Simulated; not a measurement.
# HfTe2: how well frozen cores do

Aim: solve HfTe2 at one geometry with LAPW, all electrons, PAW with frozen cores and datasets made for this crystal, and see where they agree. The cell is first relaxed from a guess with PAW; it needn't be the stable phase of this composition.

Method: DFT PBE, scalar-relativistic.

1 further run of the same task is left out (it didn't finish).

## 1. The structure to begin with

It takes space group Fm-3m (No. 225, cubic). The conventional cell has a = 6.721 Å, b = 6.721 Å, c = 6.721 Å, α = 90.00°, β = 90.00°, γ = 90.00°. Hf (site symmetry m-3m) is surrounded by 8 Te at 2.91 Å. Te (site symmetry -43m) has 4 Hf at 2.91 Å as nearest neighbours.

Structure file:

```
CELL_PARAMETERS angstrom
0.00000 3.36029 3.36029
3.36029 0.00000 3.36029
3.36029 3.36029 0.00000
ATOMIC_POSITIONS crystal
Hf 0.00000 0.00000 0.00000
Te 0.25000 0.25000 0.25000
Te 0.75000 0.75000 0.75000
```

Atoms are numbered in the order of the input: Hf1, Te2, Te3.

## 2. Cell and atoms relaxed first

Contents of input.yaml:

```yaml
crystal:
  lattice:
    - [0.0, 3.3602896308, 3.3602896308]
    - [3.3602896308, 0.0, 3.3602896308]
    - [3.3602896308, 3.3602896308, 0.0]
  atoms:
    - { symbol: Hf, position: [0.0, 0.0, 0.0] }
    - { symbol: Te, position: [0.25, 0.25, 0.25] }
    - { symbol: Te, position: [0.75, 0.75, 0.75] }
kpoints:
  mp_grid: { grid: [9, 9, 9] }
scf:
  occupations: { method: fermi_dirac, width: 0.08 }
hamiltonian:
  xc: pbe
  pseudopotentials: { kind: paw }
output:
  forces: true
  stress: true
relax:
  f_tol: 0.005
  max_steps: 80
  cell: {}
```

Command:

```
> dft run input.yaml --threads 1 --pin off --max-ram 3072MiB --backend cpu --events-out ev --progress --plain --runs-dir out
```

Further steps of the session: LAPW, all electrons; PAW with frozen cores; Datasets made for this crystal.

Before running it: what results should come out? Wanted: pressure; gap; Bader charges; highest ELF.

As calculated:

| quantity | value |
| --- | --- |
| pressure | LAPW 0.02, PAW 0.01, crystal datasets 0.02 GPa |
| gap (LAPW) | none |
| Bader charges (PAW) | Hf1 +1.63, Te2 -0.81 e |
| highest ELF (PAW) | 0.77, 1.37 Å from Te |

The pressure is within half a GPa of zero, so the volume is close to equilibrium at this level. Bands cross the Fermi level: the crystal is a metal at this level. Within 0.3 eV of the Fermi level the largest projected share is Hf 5d (63 %). The projection holds only the free atom's occupied shells (Hf 6s, Hf 5d, Te 5s, Te 5p in this range). PAW lies -0.01 GPa from LAPW in pressure. The price, with the outputs that each input asks for: 2.1 min for LAPW against 44 s for PAW, about 2.8 to one. Spin-orbit coupling is left out, though the cell holds Hf; in elements this heavy it can shift bands and gaps by tenths of an eV.

Timing: 4 timed runs behind this (inputs of 3 atoms) took 42 s to 2.1 min of wall time each, on one thread of AMD EPYC 7R43 (Zen 3). The hosts were shared, and the program was a development build.
